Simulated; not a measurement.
# YS: a short molecular-dynamics run

A trajectory of YS, a distorted structure with 16 atoms that was not relaxed first: 40 steps of 0.5 fs under a Nosé-Hoover thermostat at 300 K.

All numbers below are computed with an electronic-structure code (DFT PBE, plane waves, PAW, scalar-relativistic, no spin polarisation).

## Step 1: The starting structure

The cell holds 16 atoms (S8Y8): a = 7.682 Å, b = 8.817 Å, c = 7.709 Å, α = 63.60°, β = 61.19°, γ = 104.69°.

As a file:

```cif
data_structure
_symmetry_space_group_name_H-M 'P 1'
_symmetry_Int_Tables_number 1
_cell_length_a 7.6825
_cell_length_b 8.8171
_cell_length_c 7.7090
_cell_angle_alpha 63.600
_cell_angle_beta 61.193
_cell_angle_gamma 104.686
_cell_volume 329.10
loop_
_atom_site_label
_atom_site_type_symbol
_atom_site_fract_x
_atom_site_fract_y
_atom_site_fract_z
_atom_site_occupancy
Y1 Y 0.50238 0.25595 0.13136 1
Y2 Y 0.49382 0.24082 0.62607 1
Y3 Y 0.98505 0.74681 0.37722 1
Y4 Y 0.99025 0.74472 0.88439 1
Y5 Y 0.99488 0.22227 0.12419 1
Y6 Y 0.97358 0.25423 0.60703 1
Y7 Y 0.51461 0.75713 0.36957 1
Y8 Y 0.51269 0.76561 0.87130 1
S1 S 0.99079 0.99850 0.00180 1
S2 S 0.98636 0.00097 0.51852 1
S3 S 0.49982 0.49660 0.23673 1
S4 S 0.51420 0.50105 0.75027 1
S5 S 0.48868 0.98630 0.01642 1
S6 S 0.50671 0.03022 0.49050 1
S7 S 0.02314 0.50853 0.22823 1
S8 S 0.99211 0.48385 0.75164 1
```

## Step 2: Molecular dynamics

Input file input.yaml:

```yaml
crystal:
  lattice:
    - [-0.132343, 5.475347, 5.387328]
    - [8.344076, -2.847711, -0.088478]
    - [5.473539, 5.427886, -0.084882]
  atoms:
    - { symbol: "Y", position: [0.502378, 0.25595, 0.131357] }
    - { symbol: "Y", position: [0.493822, 0.240822, 0.626072] }
    - { symbol: "Y", position: [0.985052, 0.746808, 0.377215] }
    - { symbol: "Y", position: [0.990247, 0.744719, 0.884388] }
    - { symbol: "Y", position: [0.994881, 0.222271, 0.124191] }
    - { symbol: "Y", position: [0.973577, 0.254228, 0.607034] }
    - { symbol: "Y", position: [0.514609, 0.757132, 0.369567] }
    - { symbol: "Y", position: [0.512692, 0.765606, 0.871303] }
    - { symbol: S, position: [0.990795, 0.998502, 0.001796] }
    - { symbol: S, position: [0.986361, 0.000965, 0.518523] }
    - { symbol: S, position: [0.499817, 0.496597, 0.236734] }
    - { symbol: S, position: [0.514198, 0.501054, 0.750274] }
    - { symbol: S, position: [0.488683, 0.986302, 0.016424] }
    - { symbol: S, position: [0.50671, 0.030219, 0.490502] }
    - { symbol: S, position: [0.023142, 0.508529, 0.228227] }
    - { symbol: S, position: [0.992106, 0.483854, 0.751641] }
kpoints:
  mp_grid: { grid: [3, 3, 3] }
magnetization:
  spin_polarized: false
scf:
  occupations: { method: fermi_dirac, width: 0.1 }
hamiltonian:
  pseudopotentials: { kind: paw }
  xc: pbe
basis:
  ecutwfc: 420
md:
  timestep: 0.5
  n_steps: 40
  ensemble: nvt_nose_hoover
  temperature: 300.0
  initial_velocities: maxwell_boltzmann
  seed: 210389
```

Command:

```sh
dft run input.yaml --threads 2 --pin off --max-ram 2560MiB --backend cpu --events-out ev --progress --plain --runs-dir out
```

Log:

```text
Warning: md: disabling space-group detection — thermal motion breaks the input geometry's symmetry, so no spatial operation reduces the k-mesh or symmetrises the density; time reversal is kept, so that k and −k are solved as one point where they differ and the mesh holds both, and exact exchange and, on two spinor components, a DFT+U term hold to it where the run has them: on two components no moment then forms, and a state that bears one, which a typed moment (crystal.atoms[].spin; refused beside efield: under a hybrid functional) reaches, can lie lower, under hf by electronvolts; crystal.symmetry.detect: false (a key that needs symmetry detection or time reversal refuses this as the deck is read) with time_reversal: false beside it drops time reversal too
Warning: RAYON_NUM_THREADS=2 ignored (pool sized by the plan → 2); use --threads N
Engine: dft, aarch64-unknown-linux-gnu
Pseudopotentials: kind: paw
Pseudopotential: Y, paw, valence charge 11, recommended cutoff 420 eV (normal), Y.paw
Pseudopotential: S, paw, valence charge 6, recommended cutoff 420 eV (normal), S.paw
Functional definition: PBE
  parameter kappa = 0.804
  parameter beta = 0.06672455060314922
  exchange = pbe_x(kappa = kappa, mu = beta*pi^2/3)
  correlation = pbe_c(beta = beta)
Crystal: 16 atoms, lattice volume = 329.099 Å³
Basis set: ecut = 420 eV, 6417 PW (Γ), exchange–correlation on 108×120×108 points (8 copies of the dense FFT grid, shifted against one another)
Bands: 84, of which v1, the nominal top of the filled ones, is band 68 counted from 1 (67 counted from 0)
Symmetry: 1 space group operations
k-points: 14 of 27 (time reversal used)
Non-local potential: Y, projectors of the file, l = 0: 3, l = 1: 2, l = 2: 2, l = 3: 1
Non-local potential: S, projectors of the file, l = 0: 2, l = 1: 2, l = 2: 2
PAW form: soft (Blöchl's): semilocal exchange-correlation on the pseudo side does not see the compensation charge
PAW one-centre angular grid: Y, 590 points (default); XC on 64 Gauss nodes
PAW one-centre angular grid: S, 110 points (default); XC on 64 Gauss nodes
Initial density: superposition of atomic densities (neutral atoms: chi_scale 0, normalization atom), corrected by the library's trained network
Initial wavefunctions: pseudopotential atomic-orbital guess
Functional: x = pbe(κ = 0.804, μ = 0.2195149727645171), c = pbe(β = 0.06672455060314922)
SCF iter   1: F=—  HF=-38036.922519 eV  |F-HF|=—  |Δ(HF+E_count)|=         —  Δρ=1.65e-3  dr2=1.81e-2  ethr=1.77e-3  ⟨swp⟩=8.3  Hψ=5342  notcnv=0
preconditioner: auto → Kerker (q_TF=auto, 2.355 Å⁻¹)  [metal: Δε(μ)=0.055 eV  Ē_g=8.260 eV  σ=0.100 eV  W_gap=0.14  n_scr=72 (ndim 8)  ℏωp=17.4 eV  f_vac=0.000  D(μ)=6.41/eV (n_scr^D=30)]
SCF iter   2: F=—  HF=-38036.916198 eV  |F-HF|=—  |Δ(HF+E_count)|=   6.32e-3  Δρ=9.79e-4  dr2=6.64e-3  ethr=1.33e-5  ⟨swp⟩=1.6  Hψ=1551  notcnv=0
SCF iter   3: F=—  HF=-38036.916058 eV  |F-HF|=—  |Δ(HF+E_count)|=   1.40e-4  Δρ=2.01e-4  dr2=3.33e-4  ethr=4.88e-6  ⟨swp⟩=2.9  Hψ=1752  notcnv=0
SCF iter   4: F=—  HF=-38036.916030 eV  |F-HF|=—  |Δ(HF+E_count)|=   2.79e-5  Δρ=6.33e-5  dr2=3.52e-5  ethr=2.45e-7  ⟨swp⟩=2.8  Hψ=2017  notcnv=0
SCF iter   5: F=—  HF=-38036.916035 eV  |F-HF|=—  |Δ(HF+E_count)|=   4.17e-6  Δρ=1.96e-5  dr2=2.74e-6  ethr=2.59e-8  ⟨swp⟩=2.1  Hψ=1586  notcnv=0
SCF iter   6: F=—  HF=-38036.915662 eV  |F-HF|=—  |Δ(HF+E_count)|=   3.73e-4  Δρ=4.83e-6  dr2=1.79e-7  ethr=2.01e-9  ⟨swp⟩=2.4  Hψ=1757  notcnv=0
SCF iter   7: F=-38036.915662 eV  HF=-38036.915662 eV  |F-HF|=5.38e-9  |Δ(HF+E_count)|=   9.92e-9  Δρ=1.37e-6  dr2=1.28e-8  ethr=1.18e-11  ⟨swp⟩=3.0  Hψ=4623  notcnv=0
SCF 1 converged in 7 iterations: F = -38036.915662 eV  dr2 = 1.28e-8
md step     0: t =     0.00 fs  T =   300.0 K  F+E_penalty+E_count = -38036.91566162 eV  E_kin = 0.581670 eV  conserved = -38036.33399162 eV  (7 SCF iters)
[... from here on, the SCF cycles and remarks between the steps are left out, and one step in 2 is shown ...]
md step     1: t =     0.50 fs  T =   302.3 K  F+E_penalty+E_count = -38036.92018824 eV  E_kin = 0.586196 eV  conserved = -38036.33399191 eV  (5 SCF iters)
md step     3: t =     1.50 fs  T =   309.1 K  F+E_penalty+E_count = -38036.93329903 eV  E_kin = 0.599305 eV  conserved = -38036.33399327 eV  (5 SCF iters)
md step     5: t =     2.50 fs  T =   318.6 K  F+E_penalty+E_count = -38036.95173007 eV  E_kin = 0.617728 eV  conserved = -38036.33399598 eV  (2 SCF iters)
md step     7: t =     3.50 fs  T =   330.7 K  F+E_penalty+E_count = -38036.97530205 eV  E_kin = 0.641283 eV  conserved = -38036.33400002 eV  (2 SCF iters)
md step     9: t =     4.50 fs  T =   345.4 K  F+E_penalty+E_count = -38037.00375594 eV  E_kin = 0.669704 eV  conserved = -38036.33400543 eV  (2 SCF iters)
md step    11: t =     5.50 fs  T =   362.4 K  F+E_penalty+E_count = -38037.03675665 eV  E_kin = 0.702650 eV  conserved = -38036.33401163 eV  (3 SCF iters)
md step    13: t =     6.50 fs  T =   381.5 K  F+E_penalty+E_count = -38037.07389808 eV  E_kin = 0.739701 eV  conserved = -38036.33401919 eV  (2 SCF iters)
md step    15: t =     7.50 fs  T =   402.5 K  F+E_penalty+E_count = -38037.11470967 eV  E_kin = 0.780377 eV  conserved = -38036.33402743 eV  (2 SCF iters)
md step    17: t =     8.50 fs  T =   425.1 K  F+E_penalty+E_count = -38037.15866430 eV  E_kin = 0.824133 eV  conserved = -38036.33403609 eV  (2 SCF iters)
md step    19: t =     9.50 fs  T =   448.9 K  F+E_penalty+E_count = -38037.20518724 eV  E_kin = 0.870374 eV  conserved = -38036.33404558 eV  (2 SCF iters)
md step    21: t =    10.50 fs  T =   473.7 K  F+E_penalty+E_count = -38037.25366617 eV  E_kin = 0.918468 eV  conserved = -38036.33405534 eV  (3 SCF iters)
md step    23: t =    11.50 fs  T =   499.1 K  F+E_penalty+E_count = -38037.30346182 eV  E_kin = 0.967747 eV  conserved = -38036.33406534 eV  (3 SCF iters)
md step    25: t =    12.50 fs  T =   524.8 K  F+E_penalty+E_count = -38037.35391912 eV  E_kin = 1.017528 eV  conserved = -38036.33407566 eV  (2 SCF iters)
md step    27: t =    13.50 fs  T =   550.4 K  F+E_penalty+E_count = -38037.40437855 eV  E_kin = 1.067122 eV  conserved = -38036.33408576 eV  (2 SCF iters)
md step    29: t =    14.50 fs  T =   575.5 K  F+E_penalty+E_count = -38037.45418735 eV  E_kin = 1.115841 eV  conserved = -38036.33409554 eV  (2 SCF iters)
md step    31: t =    15.50 fs  T =   599.8 K  F+E_penalty+E_count = -38037.50271037 eV  E_kin = 1.163016 eV  conserved = -38036.33410488 eV  (2 SCF iters)
md step    33: t =    16.50 fs  T =   623.0 K  F+E_penalty+E_count = -38037.54934044 eV  E_kin = 1.208005 eV  conserved = -38036.33411377 eV  (2 SCF iters)
md step    35: t =    17.50 fs  T =   644.8 K  F+E_penalty+E_count = -38037.59350779 eV  E_kin = 1.250205 eV  conserved = -38036.33412196 eV  (2 SCF iters)
md step    37: t =    18.50 fs  T =   664.8 K  F+E_penalty+E_count = -38037.63468853 eV  E_kin = 1.289059 eV  conserved = -38036.33412924 eV  (2 SCF iters)
md step    39: t =    19.50 fs  T =   682.9 K  F+E_penalty+E_count = -38037.67241206 eV  E_kin = 1.324067 eV  conserved = -38036.33413562 eV  (2 SCF iters)
md step    40: t =    20.00 fs  T =   691.1 K  F+E_penalty+E_count = -38037.68984642 eV  E_kin = 1.339990 eV  conserved = -38036.33413834 eV  (5 SCF iters)
SCF converged after 5 iterations
Free energy (F): -38037.689846 eV
Harris-Foulkes:  -38037.689846 eV  (|F-HF|=5.89e-9)
Internal energy: -38037.475169 eV  (E = F + TS)
E sigma→0 (E₀):  -38037.582508 eV
Entropy (-TS):   -0.214677 eV (-13.417 meV/atom)
Fermi energy:    12.549165 eV
--- Per-component energies (eV) ---
  E_band       = -601.812929
  E_kinetic    = 3342.473755
  E_local      = -4914.798646  (includes V_loc(G=0)·N_el)
  E_nonlocal   = 623.381948
  E_hartree    = 1569.872289
  E_xc         = -2188.554253
  E_vxc        = -2326.412581  (∫ρ·V_xc dr)
  E_paw        = -27406.575786  (= ΣΔE_a)
  E_vpaw       = -466.201797  (= ΣTr[D̂ρ^β])
  E_aug_tail   = 0.000037  (compensation charges beyond the density's cutoff)
  E_ewald      = -9063.274513
  E_smearing   = -0.214677  (= −TS)
  E_closure    = 0.000000  (closes the sum)
  Σ components = -38037.689846   (vs F -38037.689846, Δ=0.00e0)
--- Forces (eV/Å), atoms counted from 1 ---
  atom   1  Y     -0.84909948     0.01926407    -0.37135246
  atom   2  Y      0.83153693     0.39132092     0.38467889
  atom   3  Y     -0.22169880     0.48031521     0.26999718
  atom   4  Y     -0.22396836    -0.17460542     0.40983107
  atom   5  Y      0.49330267    -0.09239588     0.17347013
  atom   6  Y      0.06143547     0.82739581     0.57851061
  atom   7  Y      0.30738019     0.26109177    -0.27964960
  atom   8  Y     -0.51822869     0.17819302    -0.52668897
  atom   9  S      0.15487291    -0.56201967    -0.19875289
  atom  10  S     -0.16803751    -0.35750995     0.88044908
  atom  11  S      0.26187392    -0.34820926    -0.51457799
  atom  12  S      0.15104654    -0.20685054    -0.62154598
  atom  13  S      0.62741979    -0.95820149     0.30637020
  atom  14  S     -1.43315089     0.28864887    -0.08858726
  atom  15  S      0.47088650     0.19029148    -0.27647949
  atom  16  S      0.05441239     0.06327077    -0.12568082
  max |Σ_I F_I| component: 1.65e-5 eV/Å
--- MD trajectory: 40 steps, t = 0.0 → 20.0 fs ---
  final state: T = 691.1 K   F+E_penalty+E_count = -38037.68984642 eV   E_kin = 1.339990 eV
  conserved energy: peak-to-peak 1.467e-4 eV (9.170e-6 eV/atom) over 20.0 fs
```

Run time: 7.6 min. Hardware: 2 threads of Arm Neoverse V1, shared host; peak memory 0.98 GiB.

## Step 3: Frames and traces

One step in 2; energies are changes from step 0; msd is the mean square displacement from the start, the centre of mass held:

```tsv
time (fs)	T (K)	potential energy change (meV/atom)	conserved energy change (meV/atom)	msd S (Å²)	msd Y (Å²)
0.0	300	0.0	0.00	0.000	0.000
1.0	305	-0.7	0.00	0.000	0.000
2.0	314	-1.6	0.00	0.000	0.000
3.0	324	-3.0	0.00	0.000	0.000
4.0	338	-4.6	0.00	0.000	0.000
5.0	354	-6.5	0.00	0.001	0.000
6.0	372	-8.7	0.00	0.001	0.000
7.0	392	-11.1	0.00	0.001	0.000
8.0	414	-13.8	0.00	0.001	0.001
9.0	437	-16.6	0.00	0.002	0.001
10.0	461	-19.6	0.00	0.002	0.001
11.0	486	-22.7	0.00	0.003	0.001
12.0	512	-25.8	0.00	0.003	0.002
13.0	538	-29.0	-0.01	0.004	0.002
14.0	563	-32.1	-0.01	0.005	0.002
15.0	588	-35.2	-0.01	0.006	0.003
16.0	612	-38.2	-0.01	0.007	0.003
17.0	634	-41.0	-0.01	0.008	0.003
18.0	655	-43.7	-0.01	0.009	0.004
19.0	674	-46.1	-0.01	0.010	0.004
20.0	691	-48.4	-0.01	0.012	0.005
```

time (fs), T (K) and a bar:
```
      0.0        300 
      1.0        305 
      1.5        309 #
      2.5        319 #
      3.5        331 ##
      4.5        345 ###
      5.0        354 ####
      6.0        372 #####
      7.0        392 #######
      8.0        414 #########
      8.5        425 ##########
      9.5        449 ###########
     10.5        474 #############
     11.5        499 ###############
     12.0        512 ################
     13.0        538 ##################
     14.0        563 ####################
     15.0        588 ######################
     15.5        600 #######################
     16.5        623 #########################
     17.5        645 ##########################
     18.5        665 ############################
     19.0        674 #############################
     20.0        691 ##############################
```

## Step 4: Frames from the trajectory

Positions (Å) and forces (eV/Å):

```xyz
16
Lattice="-0.132 5.475 5.387 8.344 -2.848 -0.088 5.474 5.428 -0.085" Properties=species:S:1:pos:R:3:forces:R:3 pbc="T T T" time_fs=3.5 T=331 dE=-0.0596
Y     2.797    2.727    2.676   -1.204   -0.373   -0.558
Y     5.371    5.417    2.581    1.646    0.167    0.120
Y     8.173    5.307    5.212    0.175    0.348    1.043
Y    10.925    8.101    5.193    0.002   -0.024    0.671
Y     2.409    5.488    5.331    1.422   -0.111    0.501
Y     5.319    7.915    5.174    0.459    1.618    0.811
Y     8.261    2.670    2.673    0.036    0.250   -0.976
Y    11.081    5.345    2.617   -0.740   -0.475   -0.583
S     8.202    2.599    5.256   -0.954   -0.439    0.655
S     2.706    8.218    5.261   -1.070   -0.159    1.260
S     5.382    2.621    2.633    1.204    0.325   -0.645
S     8.213    5.458    2.666   -0.044   -0.476   -1.387
S     8.245   -0.025    2.540    0.798   -0.586   -0.150
S     2.878    5.350    2.682   -2.287    0.908   -0.353
S     5.472   -0.087    0.050   -0.038   -0.924   -0.958
S     8.033    8.128    5.248    0.593   -0.047    0.549
16
Lattice="-0.132 5.475 5.387 8.344 -2.848 -0.088 5.474 5.428 -0.085" Properties=species:S:1:pos:R:3:forces:R:3 pbc="T T T" time_fs=6.5 T=382 dE=-0.1582
Y     2.804    2.719    2.678   -1.190   -0.312   -0.549
Y     5.372    5.417    2.577    1.625    0.224    0.154
Y     8.179    5.301    5.217    0.116    0.392    0.964
Y    10.926    8.100    5.193   -0.025   -0.031    0.663
Y     2.416    5.487    5.333    1.283   -0.103    0.468
Y     5.323    7.928    5.177    0.400    1.498    0.788
Y     8.251    2.672    2.672    0.069    0.283   -0.875
Y    11.073    5.335    2.614   -0.730   -0.369   -0.621
S     8.193    2.605    5.265   -0.790   -0.494    0.534
S     2.695    8.222    5.257   -0.946   -0.209    1.291
S     5.393    2.634    2.634    1.118    0.199   -0.667
S     8.208    5.454    2.665   -0.019   -0.446   -1.341
S     8.238   -0.011    2.536    0.817   -0.691   -0.077
S     2.879    5.353    2.678   -2.292    0.831   -0.314
S     5.458   -0.093    0.038    0.051   -0.748   -0.871
S     8.045    8.122    5.257    0.512   -0.023    0.453
16
Lattice="-0.132 5.475 5.387 8.344 -2.848 -0.088 5.474 5.428 -0.085" Properties=species:S:1:pos:R:3:forces:R:3 pbc="T T T" time_fs=10.0 T=461 dE=-0.3136
Y     2.810    2.710    2.680   -1.136   -0.232   -0.522
Y     5.376    5.418    2.573    1.511    0.281    0.206
Y     8.187    5.295    5.223    0.042    0.434    0.826
Y    10.928    8.100    5.193   -0.067   -0.052    0.631
Y     2.425    5.486    5.336    1.094   -0.096    0.414
Y     5.328    7.946    5.181    0.318    1.336    0.750
Y     8.240    2.675    2.669    0.114    0.307   -0.735
Y    11.062    5.323    2.609   -0.698   -0.238   -0.638
S     8.179    2.609    5.276   -0.564   -0.543    0.364
S     2.679    8.226    5.256   -0.774   -0.261    1.266
S     5.410    2.649    2.633    0.964    0.052   -0.669
S     8.201    5.448    2.659    0.016   -0.401   -1.225
S     8.233    0.003    2.530    0.808   -0.795    0.017
S     2.872    5.358    2.672   -2.192    0.719   -0.265
S     5.441   -0.103    0.021    0.158   -0.512   -0.744
S     8.061    8.116    5.270    0.406    0.002    0.323
16
Lattice="-0.132 5.475 5.387 8.344 -2.848 -0.088 5.474 5.428 -0.085" Properties=species:S:1:pos:R:3:forces:R:3 pbc="T T T" time_fs=13.5 T=550 dE=-0.4887
Y     2.814    2.701    2.681   -1.051   -0.145   -0.479
Y     5.382    5.419    2.569    1.315    0.329    0.267
Y     8.195    5.290    5.230   -0.040    0.463    0.650
Y    10.929    8.099    5.195   -0.119   -0.087    0.574
Y     2.436    5.485    5.340    0.886   -0.093    0.344
Y     5.333    7.965    5.187    0.229    1.162    0.701
Y     8.229    2.679    2.665    0.170    0.312   -0.579
Y    11.051    5.311    2.603   -0.648   -0.100   -0.624
S     8.163    2.612    5.288   -0.315   -0.573    0.172
S     2.660    8.229    5.261   -0.577   -0.305    1.179
S     5.431    2.665    2.630    0.756   -0.094   -0.641
S     8.195    5.440    2.649    0.059   -0.344   -1.052
S     8.231    0.015    2.525    0.767   -0.876    0.118
S     2.857    5.367    2.666   -1.990    0.584   -0.210
S     5.425   -0.115    0.001    0.268   -0.260   -0.594
S     8.079    8.109    5.284    0.290    0.025    0.175
16
Lattice="-0.132 5.475 5.387 8.344 -2.848 -0.088 5.474 5.428 -0.085" Properties=species:S:1:pos:R:3:forces:R:3 pbc="T T T" time_fs=16.5 T=623 dE=-0.6337
Y     2.817    2.693    2.681   -0.962   -0.068   -0.434
Y     5.389    5.420    2.565    1.103    0.362    0.323
Y     8.201    5.285    5.237   -0.119    0.478    0.479
Y    10.930    8.098    5.196   -0.167   -0.124    0.507
Y     2.447    5.484    5.343    0.704   -0.091    0.272
Y     5.338    7.982    5.192    0.150    1.008    0.649
Y     8.220    2.682    2.661    0.228    0.299   -0.440
Y    11.040    5.300    2.597   -0.593    0.025   -0.589
S     8.149    2.612    5.300   -0.096   -0.579    0.000
S     2.642    8.231    5.268   -0.394   -0.334    1.060
S     5.450    2.678    2.626    0.543   -0.215   -0.595
S     8.189    5.433    2.637    0.099   -0.285   -0.868
S     8.231    0.022    2.521    0.711   -0.926    0.206
S     2.838    5.375    2.659   -1.755    0.454   -0.158
S     5.411   -0.126   -0.018    0.363   -0.046   -0.452
S     8.095    8.103    5.296    0.184    0.044    0.039
16
Lattice="-0.132 5.475 5.387 8.344 -2.848 -0.088 5.474 5.428 -0.085" Properties=species:S:1:pos:R:3:forces:R:3 pbc="T T T" time_fs=20.0 T=691 dE=-0.7742
Y     2.819    2.684    2.681   -0.849    0.019   -0.371
Y     5.397    5.422    2.562    0.832    0.391    0.385
Y     8.209    5.281    5.246   -0.222    0.480    0.270
Y    10.931    8.097    5.199   -0.224   -0.175    0.410
Y     2.459    5.482    5.347    0.493   -0.092    0.173
Y     5.344    8.004    5.199    0.061    0.827    0.579
Y     8.210    2.687    2.656    0.307    0.261   -0.280
Y    11.027    5.288    2.590   -0.518    0.178   -0.527
S     8.132    2.611    5.313    0.155   -0.562   -0.199
S     2.619    8.231    5.280   -0.168   -0.358    0.880
S     5.475    2.692    2.619    0.262   -0.348   -0.515
S     8.183    5.423    2.621    0.151   -0.207   -0.622
S     8.234    0.027    2.518    0.627   -0.958    0.306
S     2.810    5.387    2.651   -1.433    0.289   -0.089
S     5.397   -0.139   -0.041    0.471    0.190   -0.276
S     8.114    8.097    5.311    0.054    0.063   -0.126
```

## Step 5: Outcome

```
                              quantity                          value
                                length             40 steps of 0.5 fs
      temperature, first and last step                  300 and 691 K
              temperature, second half  mean 583 K, from 461 to 691 K
         potential energy, second half    -35 meV/atom from the start
largest change of the conserved energy                  0.01 meV/atom
 mean square displacement, second half            S 0.006, Y 0.003 Å²
```

Against a set 300 K the second half averages 583 K, going from 461 to 691 K over that half; the potential energy of that half lies 35 meV/atom under the start, so the atoms have moved to lower-lying arrangements, and the energy set free heats the cell. The conserved energy strays from its start by at most 0.01 meV/atom, under 0.1 % of the mean kinetic energy, so a step of 0.5 fs is short enough over this time. No atom gets farther than 0.15 Å from its start, with the drift of the whole removed, against a typical distance of 2.6 Å between sites at the start. A run of 20 fs with 16 atoms shows the motion but fixes no equilibrium value.
